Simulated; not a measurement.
**Thermal properties of MgO from its phonons**

Level of theory: DFT PBE, scalar-relativistic, plane waves, PAW. Plane waves to 420 eV; Γ-centred k mesh 8×8×8; fixed occupations. No spin polarisation. Phonons by linear response, acoustic sum rule imposed.

Relaxed structure:
```cif
data_structure
_symmetry_space_group_name_H-M 'F-43m'
_symmetry_Int_Tables_number 216
_cell_length_a 4.6124
_cell_length_b 4.6124
_cell_length_c 4.6124
_cell_angle_alpha 90.000
_cell_angle_beta 90.000
_cell_angle_gamma 90.000
_cell_volume 98.13
loop_
_atom_site_label
_atom_site_type_symbol
_atom_site_symmetry_multiplicity
_atom_site_Wyckoff_symbol
_atom_site_fract_x
_atom_site_fract_y
_atom_site_fract_z
_atom_site_occupancy
Mg1 Mg 4 a 0.00000 0.00000 0.00000 1
O1 O 4 d 0.25000 0.25000 0.75000 1
```

It was reached by relaxing an invented guess, and it needn't be the stable form of this composition.

Force constants from linear response on a 4×4×4 q mesh, interpolated to a fine mesh.

Phonon density of states, in bins of 10 cm⁻¹:
```csv
bin centre (cm⁻¹),share of modes (%)
5,0.0
15,0.0
25,0.0
35,0.1
45,0.1
55,0.1
65,0.2
75,0.2
85,0.3
95,0.4
105,0.5
115,0.6
125,0.7
135,0.9
145,1.1
155,1.6
165,1.8
175,1.8
185,1.9
195,1.9
205,2.0
215,2.0
225,2.1
235,2.1
245,2.2
255,2.2
265,1.8
275,1.6
285,1.4
295,1.3
305,1.3
315,1.4
325,1.4
335,0.9
345,0.6
355,0.7
365,0.8
375,0.9
385,1.2
395,1.9
405,2.3
415,1.4
425,1.0
435,0.7
445,0.4
455,0.1
465,0.0
475,7.0
485,18.7
495,7.4
505,0.2
515,3.2
525,2.5
535,1.6
545,1.2
555,1.1
565,1.0
575,0.9
585,0.8
595,0.8
605,0.7
615,0.7
625,0.6
635,0.5
645,0.5
655,0.4
665,0.3
675,0.1
```

Task: How much zero-point energy does an atom carry?

Result: 72.0 meV.

Task: How large are the vibrational entropy and heat capacity at 300 K?

Result: S = 1.86 k_B and C_V = 2.23 k_B per atom, 74 % of the Dulong–Petit value.

Task: Tabulate them against temperature.

Result:
```
T (K)  F_vib (meV/atom)  S (k_B/atom)  C_V (k_B/atom)
  100              71.3          0.29            0.64
  200              65.5          1.06            1.65
  300              52.9          1.86            2.23
  400              33.9          2.54            2.52
  500               9.4          3.12            2.68
  600             -19.8          3.62            2.77
  700             -52.9          4.05            2.83
  800             -89.5          4.43            2.87
  900            -129.2          4.77            2.89
 1000            -171.7          5.08            2.91
```

Cost: the PBE phonon run behind this needed 2.4 min of wall time on one thread of Arm Neoverse V1, with a peak memory of 0.64 GiB. The command was `dft run input.yaml --threads 1 --pin off --max-ram 2048MiB --backend cpu --events-out ev --progress --plain --runs-dir out`. The host was shared, and the program was a development build.
